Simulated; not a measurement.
## Relaxation: BeSe

The input file (plane waves):

```yaml
crystal:
  lattice:
    - [0.0, 2.561926, 2.561926]
    - [2.561926, 0.0, 2.561926]
    - [2.561926, 2.561926, 0.0]
  atoms:
    - { symbol: Be, position: [0.0, 0.0, 0.0] }
    - { symbol: Se, position: [0.25, 0.25, 0.25] }
  symmetry: { tolerance: 0.0003 }
kpoints:
  mp_grid: { grid: [9, 9, 9], shift: [0, 0, 0] }
magnetization:
  spin_polarized: false
scf:
  occupations: { method: fermi_dirac }
  lower_state_search: "off"
hamiltonian:
  pseudopotentials: { kind: paw }
  xc: r2scan
basis:
  ecutwfc: 500
  fft_grid_basis: typed
relax:
  max_steps: 60
  cell: { p_target: 5.0 }
  f_tol: 0.03
output:
  forces: true
  stress: true
  eigenvalues: true
  bader: true
  populations: true
  elf: true
  write_potential: true
  volumetric_format: npy
  dos:
    e_range: [-12, 8]
    de: 0.05
    projected: { site_lists: { Be: [Be], Se: [Se] } }
checkpoint:
  read: saved_state
```

Launch command:

```bash
dft run input.yaml --threads 2 --pin off --max-ram 3584MiB --backend cpu --events-out ev --progress --plain --runs-dir out
```

Origin of the cell: a known structure type with other elements, at an estimated volume, so it need not be a known compound.

The smearing width isn't typed, so it takes its default of 0.1 eV.

The saved state is a converged single point of the same cell.

Steps («new basis» is an SCF on plane waves selected anew at the same cell):

| step | ΔH (meV/atom) | max force component (eV/Å) | P (GPa) | volume (Å³) | SCF iterations | step was |
| --- | --- | --- | --- | --- | --- | --- |
| 1 | 0.0 | 0.000 | 1.85 | 33.63 | 4 | accepted |
| 2 | -5.7 | 0.000 | 4.74 | 32.59 | 5 | accepted |
| 3 | -5.7 | 0.000 | 5.01 | 32.50 | 3 | accepted |
| 4 | -5.7 | 0.000 | 5.01 | 32.50 | 4 | new basis |

Step 1, with forces in eV/Å:

```xyz
2
Lattice="0.000 2.562 2.562 2.562 0.000 2.562 2.562 2.562 0.000" Properties=species:S:1:pos:R:3:forces:R:3 pbc="T T T" step=1
Be    0.000    0.000    0.000    0.000    0.000    0.000
Se    1.281    1.281    1.281    0.000    0.000    0.000
```

Step 2, with forces in eV/Å:

```xyz
2
Lattice="0.000 2.535 2.535 2.535 0.000 2.535 2.535 2.535 0.000" Properties=species:S:1:pos:R:3:forces:R:3 pbc="T T T" step=2
Be    0.000    0.000    0.000    0.000    0.000    0.000
Se    1.268    1.268    1.268    0.000    0.000    0.000
```

Step 4, with forces in eV/Å:

```xyz
2
Lattice="0.000 2.533 2.533 2.533 0.000 2.533 2.533 2.533 0.000" Properties=species:S:1:pos:R:3:forces:R:3 pbc="T T T" step=4
Be    0.000    0.000    0.000    0.000    0.000    0.000
Se    1.266    1.266    1.266    0.000    0.000    0.000
```

```yaml
Enthalpy_lowered_by: 5.7 meV/atom
Volume_change: -3.36 %
Final_pressure: 5.01 GPa
Relaxation_steps_listed: 4
```

Caveats: the relaxation held the start's symmetry, so the end may be a saddle point.

It ran for 20 s on 2 threads of Arm Neoverse V1, with other jobs on the host, peak memory 0.42 GiB, from a saved density.
